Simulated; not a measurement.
Theory: DFT PBE, scalar-relativistic, plane waves, PAW. Settings: cutoff 420 eV, Γ-centred meshes spaced at most about 0.3 Å⁻¹, and about 0.25 Å⁻¹ or finer for metals (2π included), Gaussian smearing. No spin polarisation.

All energies are static (0 K, no zero-point motion).

Task: Order these relaxed structures of Nb2Te2S by energy, lowest first, with the energy over the lowest of them.
A.

```xyz
5
Lattice="1.8712 1.0803 10.2026 -1.8712 1.0803 10.2026 0.0000 -2.1607 10.2026" Properties=species:S:1:pos:R:3 pbc="T T T"
Nb    0.0000    0.0000   19.2240
Nb    0.0000    0.0000   11.3837
Te    0.0000    0.0000    7.1034
Te    0.0000    0.0000   23.5043
S     0.0000    0.0000    0.0000
```

B.

```xyz
5
Lattice="3.1876 -5.4824 0.0000 3.1876 5.4824 0.0000 0.0000 0.0000 4.3645" Properties=species:S:1:pos:R:3 pbc="T T T"
Nb    5.1936    0.0000    0.0000
Nb    1.1817    0.0000    0.0000
Te    1.5938    2.7412    0.0000
Te    1.5938   -2.7412    0.0000
S     0.0000    0.0000    2.1822
```

C.

```xyz
5
Lattice="4.3851 0.0000 0.0000 -2.1925 3.7976 0.0000 0.0000 0.0000 8.2038" Properties=species:S:1:pos:R:3 pbc="T T T"
Nb    0.0000    2.5317    0.7074
Nb    2.1925    1.2659    7.4963
Te    0.0000    2.5317    6.0444
Te    2.1925    1.2659    2.1594
S     0.0000    0.0000    0.0000
```

Result: C (0 meV/atom), A (61 meV/atom), B (702 meV/atom). Forms: C P-3m1; A R-3m; B Cmmm. Counting S or Te atoms around Nb (for each partner element, those within 1.25 times its shortest distance or 1.15 times the sum of covalent radii, where it is the nearest in units of that sum or under 1.3): C has Nb 7; A has Nb 6; B has Nb 4. All come from invented guesses. Shaken at random and relaxed again, C came back.

No dispersion correction is applied, so the spacing and binding between layers, chains or molecules are poorly described (P-3m1, R-3m), and this can change margins and order among such cells. These runs have no spin–orbit coupling, which can matter for Te. Cells without such a test can be saddle points. Some types were kept out of the candidates beforehand, so the set may lack a known form.
